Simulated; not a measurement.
Question: Write an input for a single-point calculation of LaO with PBE (scalar-relativistic), a cutoff of 420 eV (density cutoff 4 times that), a Γ-centred 12×12×12 mesh and Gaussian smearing of 0.05 eV, without spin polarisation. Forces, stress and eigenvalues are wanted. The structure:
```
CELL_PARAMETERS angstrom
2.8952868923 0.0000000000 0.0000000000
0.0000000000 2.8952868923 0.0000000000
0.0000000000 0.0000000000 2.8952868923
ATOMIC_POSITIONS crystal
La 0.0000000000 0.0000000000 0.0000000000
O 0.5000000000 0.5000000000 0.5000000000
```

Answer: 
```yaml
crystal:
  lattice:
    - [2.8952868923, 0.0, 0.0]
    - [0.0, 2.8952868923, 0.0]
    - [0.0, 0.0, 2.8952868923]
  atoms:
    - { symbol: La, position: [0.0, 0.0, 0.0] }
    - { symbol: O, position: [0.5, 0.5, 0.5] }
basis:
  ecutwfc: 420
  ecutrho_ratio: 4
kpoints:
  mp_grid: { grid: [12, 12, 12] }
hamiltonian:
  xc: pbe
scf:
  occupations: { method: gaussian, width: 0.05 }
output:
  forces: true
  stress: true
  eigenvalues: true
```

Launched as:
```sh
dft run input.yaml --threads 2 --pin off --max-ram 2662MiB --backend cpu --events-out ev --progress --plain --runs-dir out
```

Run as written, it has 17 valence electrons, 461 plane waves at Γ, 48 symmetry operations and 84 irreducible k-points; it took 7 SCF iterations in all. Run time: 0.96 s on 2 threads of Arm Neoverse V2, on a shared host, peak memory 0.31 GiB.

This is a trial structure made by placing the elements on a prototype's sites, so it needn't be the stable form.
